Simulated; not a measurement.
# Is this BaSi₂ structure a true minimum?

It comes from a database structure that was distorted and then relaxed.

Computed with DFT PBE, scalar-relativistic, plane waves, PAW. Plane waves to 420 eV, a k mesh through Γ of 12×12×10 on the computed 3-atom cell and Gaussian smearing (0.10 eV); no spin polarisation.

The cell below (3 atoms, space group P-3m1 (No. 164)) is relaxed within its symmetry.

```yaml
crystal:
  lattice:
    - [4.07109, 0.00000, 0.00000]
    - [-2.03555, 3.52567, 0.00000]
    - [0.00000, 0.00000, 5.33058]
  atoms:
    - { symbol: Ba, position: [0.00000, 0.00000, 0.00000] }
    - { symbol: Si, position: [0.33333, 0.66667, 0.43724] }
    - { symbol: Si, position: [0.66667, 0.33333, 0.56276] }
```

For the test a repeat of it with 6 atoms (edges 4.07, 5.33, 7.05 Å) was strained at random (σ = 1.5 % a component), the atoms were moved at random (σ = 0.10 Å), and all was relaxed again on a coarse 6×4×4 mesh (in the run’s order of axes) with 0.20 eV smearing, with no symmetry imposed.

Problem. Is the structure stable against such a distortion?

Solution. It returns, within 1 meV/atom of the unmoved cell on that mesh and with the same symmetry when read at 0.1 Å (C2/m at 0.01 Å, so small strains and shifts remain). So it is stable against the distortions that fit this cell and that this random move excites. Modes that don't fit the cell aren't tested.

Wall-clock times, where recorded: PBE single point (6 atoms), 7.2 s; PBE cell relaxation (2 runs, 3 to 6 atoms), 46 to 94 s each. They ran on one thread of Arm Neoverse V2. Launch command: `dft run input.yaml --threads 1 --pin off --max-ram 2048MiB --backend cpu --events-out ev --progress --plain --runs-dir out`. This isn't a like-for-like benchmark. The hosts were shared with other jobs. The program was a development build.
